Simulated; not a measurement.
## BI₃ — ¹²⁷I nuclear quadrupole resonance

Cell: an entry of the Crystallography Open Database (COD), ions relaxed with PBE at fixed cell.

Space group P6_3/m (No. 176); a = 6.9909, c = 7.3642 Å, γ = 120.00°.

| site | Wyckoff | site symmetry | x | y | z |
| --- | --- | --- | --- | --- | --- |
| B | 2c | -6.. | 0.3333 | 0.6667 | 0.2500 |
| I | 6h | m.. | 0.0398 | 0.3536 | 0.2500 |

One atom of each set is listed.

The numbers come from a DFT calculation (LDA, plane waves and PAW, scalar-relativistic, 420 eV cutoff, Γ-centred 5×5×4 k-points, Fermi–Dirac smearing 0.02 eV).

¹²⁷I: I = 5/2, Q = -688.2 mb (year-2017 value). Static lattice, zero field.

Problem. Predict the zero-field ¹²⁷I lines of each site.

Solution. For I = 5/2 and η = 0 the lines are 3|C_Q|/20 and twice that; η pulls their ratio below 2.

| site | atoms | V_zz (10²¹ V/m²) | C_Q (MHz) | η | line frequencies (MHz) |
| --- | --- | --- | --- | --- | --- |
| I | 6 | 68.9 | -1147 | 0.50 | 214.4, 329.2 |

At I V_zz points along its bond to B (within 1°).

The largest force is 0.3 eV/Å, so the atoms aren't at the calculated equilibrium and relaxing them would move these values. Without spin–orbit coupling the gradients at and beside I can be off by some per cent, at some sites by more.

Timing: the run behind this (8 atoms in its input) took 7.7 s (wall time) on 4 threads of Intel Xeon Platinum 8488C (Sapphire Rapids), with a peak memory of 0.91 GiB. Command: `dft run input.yaml --threads 4 --pin off --max-ram 8192MiB --backend cpu --events-out ev --progress --plain --runs-dir out`. The host was shared, and the program was a development build.
